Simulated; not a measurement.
# Structure relaxation of AlSbSe4

These are results of DFT PBE, scalar-relativistic, plane waves, PAW, not measurements. Cutoff 420 eV, Γ-centred k mesh, Gaussian smearing, no spin polarisation in the final step.

AlSbSe4 was placed on the sites of a reported MgInCu4 cell (F-43m, No. 216), with Al in place of Mg, Sb in place of In, Se in place of Cu, at a guessed volume.

```yaml
crystal:
  lattice:
    - [0.00000, 4.11347, 4.11347]
    - [4.11347, 0.00000, 4.11347]
    - [4.11347, 4.11347, 0.00000]
  atoms:
    - { symbol: Al, position: [0.00000, 0.00000, 0.00000] }
    - { symbol: Sb, position: [0.75000, 0.75000, 0.75000] }
    - { symbol: Se, position: [0.37500, 0.87500, 0.37500] }
    - { symbol: Se, position: [0.37500, 0.37500, 0.87500] }
    - { symbol: Se, position: [0.37500, 0.37500, 0.37500] }
    - { symbol: Se, position: [0.87500, 0.37500, 0.37500] }
```

Cell and atoms relax at zero pressure; the relaxation can't lower the symmetry of the start.

Formation energies are uncorrected and refer to the elements' standard structures at the same level.

**Question.** Which crystal results?

**Answer.** It keeps F-43m (No. 216). Conventional cell: a = 8.210 Å. Al has 12 Se at 3.40 Å and 4 Sb at 3.55 Å; around Sb lie 12 Se at 3.40 Å and 4 Al at 3.55 Å; around Se lie 6 Se at 2.89–2.91 Å, 3 Al at 3.40 Å and 3 Sb at 3.40 Å.

Space group F-43m (No. 216). a = 8.210 Å, b = 8.210 Å, c = 8.210 Å, α = 90.00°, β = 90.00°, γ = 90.00°
```
atom site symmetry x y z
  Al    4a      -43m  0.0000  0.0000  0.0000
  Sb    4d      -43m  0.2500  0.2500  0.7500
  Se   16e       .3m  0.6255  0.1255  0.8745
```

**Question.** What are its volume, energy, density and gap?

**Answer.** The volume per atom is 23.05 Å³, the density is 5.58 g/cm³ and the energy over the elements is 0.59 eV/atom. The gap on the 8×8×8 mesh is 0 eV (a metal).

The final run used a 8×8×8 mesh on its 6-atom cell and 0.10 eV smearing. The k mesh leaves about 4 meV/atom of noise in metals. Spin–orbit coupling is left out. Symmetry constrained the relaxation, so the result can be a saddle point. The steps took about 70 core-seconds in all.

Cost: 2 runs of about 1.1 core-minutes in all, on Arm Neoverse V1 (shared hosts).